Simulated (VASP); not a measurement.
# Results of a VASP single-point calculation on CdCl$_{2}$ (strained fluorite)

POSCAR

```
Cd Cl
 1.0000000000000000
    -0.0108717543000000    3.2506545356999998    3.2506545356999998
     3.2506545356999998   -0.0108717543000000    3.2506545356999998
     3.2506545356999998    3.2506545356999998   -0.0108717543000000
 Cd  Cl
   1   2
Cartesian
  0.0000000000000000  0.0000000000000000  0.0000000000000000
  1.6226093292749999  1.6226093292749999  1.6226093292749999
  4.8678279878249988  4.8678279878249988  4.8678279878249997
```

```
gap between bands v and c : 1.55 eV
least direct gap          : 2.43 eV
```

Band v is the last that the valence electrons fill when counted band by band, and c is the next. Levels in eV from the top of v:

```json
{"point": "Γ", "v−1": "-0.88", "v": "-0.88", "c": "1.55", "c+1": "5.88"}
{"point": "X", "v−1": "-0.14", "v": "-0.08", "c": "3.03", "c+1": "6.50"}
{"point": "K", "v−1": "-0.49", "v": "-0.11", "c": "3.53", "c+1": "7.60"}
{"point": "L", "v−1": "-1.36", "v": "-1.36", "c": "4.01", "c+1": "7.78"}
{"point": "W", "v−1": "-0.22", "v": "0.00", "c": "3.64", "c+1": "7.63"}
```

Q: Which of these levels of theory gave these results?
A. PBE with spin–orbit coupling
B. PBEsol
C. LDA
D. r²SCAN
E. PBE
F. HSE06
G. PBE0

A: E.

The INCAR was:

```
PREC = Accurate
NSW = 0
LWAVE = .FALSE.
ISIF = 2
ISMEAR = -1
GGA = PE
NBANDS = 20
LREAL = .FALSE.
SIGMA = 0.02
LASPH = .TRUE.
LCHARG = .FALSE.
IBRION = -1
EDIFF = 1E-7
NELM = 120
ENCUT = 520
```

The PBE single point behind this (3 atoms in its input) took 81 s of wall time on one MPI rank of Intel Xeon Platinum 8488C. The command was `mpirun -np 1 vasp_std`. The host was shared, so the time is rough.
